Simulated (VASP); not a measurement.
Wanted: the native input for a VASP 6.6.1 run.

| Quantity | Value |
| --- | --- |
| Task | single point |
| Functional | PBE |
| Potentials or basis | VASP PAW PBE potentials, release 64 (Cu, Rh_pv, O) |
| Cutoff | 520 eV |
| k mesh | 10 × 10 × 10 |
| Occupations | fermi-dirac, width 0.02 eV |
| Spin | no spin polarisation |
| Dipole correction | no |
| Further INCAR settings | ALGO = Fast; EDIFF = 1e-07; NBANDS = 27 |

The structure of CuRhO2 lies in POSCAR:

```
CuRhO2
1.0
    1.5427501067      0.8907071894      5.5886186149
   -1.5427501067      0.8907071894      5.5886186149
    0.0000000000     -1.7814143788      5.5886186149
Cu Rh O
1 1 2
Direct
    0.0000000000      0.0000000000      0.0000000000
    0.5000000000      0.5000000000      0.5000000000
    0.1076456338      0.1076456338      0.1076456338
    0.8923543662      0.8923543662      0.8923543662
```

The cell was built by a generator and needn't be a form met in nature.

The cell isn't the ideal one: uniaxial_z strain -1.5%.

One way to write it, as run:

INCAR

```
SYSTEM = CuRhO2
PREC = Accurate ; ENCUT = 520
EDIFF = 1E-7 ; ISMEAR = -1
SIGMA = 0.02 ; LREAL = .FALSE.
LASPH = .TRUE. ; NELM = 100
ALGO = Fast ; ISIF = 2
LWAVE = .FALSE. ; LCHARG = .FALSE.
GGA = PE ; NBANDS = 27
```

KPOINTS

```
Automatic mesh
0
G
  10 10 10
  0 0 0
```

Potentials or basis: VASP PAW PBE potentials, release 64 (Cu, Rh_pv, O).

The run is started by

```console
$ cat potpaw_PBE.64/Cu/POTCAR potpaw_PBE.64/Rh_pv/POTCAR potpaw_PBE.64/O/POTCAR > POTCAR
$ mpirun -np 1 vasp_std > vasp.out
```

Results of the run:

```
Pressure               : 9.5 GPa
Largest force          : 0.193 eV/Å
Band gap on the k mesh : 0.79 eV, indirect (least direct gap 1.13 eV)
```

It took 8.7 min on 1 thread of Intel(R) Xeon(R) Platinum 8375C CPU @ 2.90GHz (Ice Lake), on a shared host, peak memory 0.42 GiB.
